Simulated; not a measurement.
Level of theory: DFT PBE, scalar-relativistic, plane waves, PAW. Settings: cutoff 420 eV, Γ-centred meshes spaced at most about 0.3 Å⁻¹, and about 0.25 Å⁻¹ or finer for metals (2π included), Gaussian smearing. No spin polarisation.

Each guess is relaxed in cell and atoms at zero pressure, on a coarse mesh first where it starts far from rest and then on a converged one. The steps can't lower the symmetry of the start, but it can rise. Energies are static (0 K, no zero-point motion).

Two unrelaxed guesses for Ti₂Al₃N₅:

A. (collinear spin from parallel moments)

```cif
data_structure
_symmetry_space_group_name_H-M 'R-3m:H'
_symmetry_Int_Tables_number 166
_cell_length_a 3.2979
_cell_length_b 3.2979
_cell_length_c 40.3907
_cell_angle_alpha 90.000
_cell_angle_beta 90.000
_cell_angle_gamma 120.000
_cell_volume 380.44
loop_
_atom_site_label
_atom_site_type_symbol
_atom_site_symmetry_multiplicity
_atom_site_Wyckoff_symbol
_atom_site_fract_x
_atom_site_fract_y
_atom_site_fract_z
_atom_site_occupancy
Ti1 Ti 6 c 0.00000 0.00000 0.10000 1
Al1 Al 6 c 0.66667 0.33333 0.03333 1
Al2 Al 3 b 0.33333 0.66667 0.16667 1
N1 N 6 c 0.33333 0.66667 0.06667 1
N2 N 3 a 0.00000 0.00000 0.00000 1
N3 N 6 c 0.00000 0.00000 0.20000 1
```

B. (collinear spin from parallel moments)

```cif
data_structure
_symmetry_space_group_name_H-M 'I4/mmm'
_symmetry_Int_Tables_number 139
_cell_length_a 3.2979
_cell_length_b 3.2979
_cell_length_c 23.3196
_cell_angle_alpha 90.000
_cell_angle_beta 90.000
_cell_angle_gamma 90.000
_cell_volume 253.63
loop_
_atom_site_label
_atom_site_type_symbol
_atom_site_symmetry_multiplicity
_atom_site_Wyckoff_symbol
_atom_site_fract_x
_atom_site_fract_y
_atom_site_fract_z
_atom_site_occupancy
Ti1 Ti 4 e 0.50000 0.50000 0.30000 1
Al1 Al 4 e 0.00000 0.00000 0.40000 1
Al2 Al 2 a 0.00000 0.00000 0.00000 1
N1 N 4 e 0.50000 0.50000 0.40000 1
N2 N 2 b 0.50000 0.50000 0.00000 1
N3 N 4 e 0.50000 0.50000 0.20000 1
```

Question: Where do they end, and which end is lower?

Answer: B ends lower, by 53 meV/atom. A: R-3m at 12.7 Å³/atom → R-3m at 8.9 Å³/atom; B: I4/mmm at 12.7 Å³/atom → I4/mmm at 9.0 Å³/atom. Counting N atoms around Al and Ti (those within 1.25 times the shortest such distance or 1.15 times the sum of covalent radii, 1.27 where that leaves under three), the end of A and the end of B both have Ti 6, Al 6. End of A. Conventional cell: a = 2.912 Å, c = 36.512 Å. Around Ti lie 6 N at 2.13–2.14 Å, 6 Ti at 2.91 Å and 6 Al at 2.97–2.98 Å; Al on a site of symmetry 3m is surrounded by 6 N at 2.03–2.05 Å, 9 Al at 2.89–2.91 Å and 3 Ti at 2.97 Å; N on a site of symmetry 3m has 3 Al at 2.03 Å and 3 Ti at 2.14 Å; 3 more sites not described. End of B. Conventional cell: a = 2.924 Å, c = 20.941 Å. Ti is surrounded by 6 N at 2.07–2.21 Å, 8 Ti at 2.90–2.92 Å and 4 Al at 3.02 Å; Al on a site of symmetry 4mm is surrounded by 6 N at 2.02–2.07 Å, 8 Al at 2.89–2.92 Å and 4 Ti at 3.02 Å; N on a site of symmetry 4mm has 5 Al at 2.01–2.07 Å and 1 Ti at 2.21 Å; 3 more sites not described.

Ends held by symmetry can be saddle points.
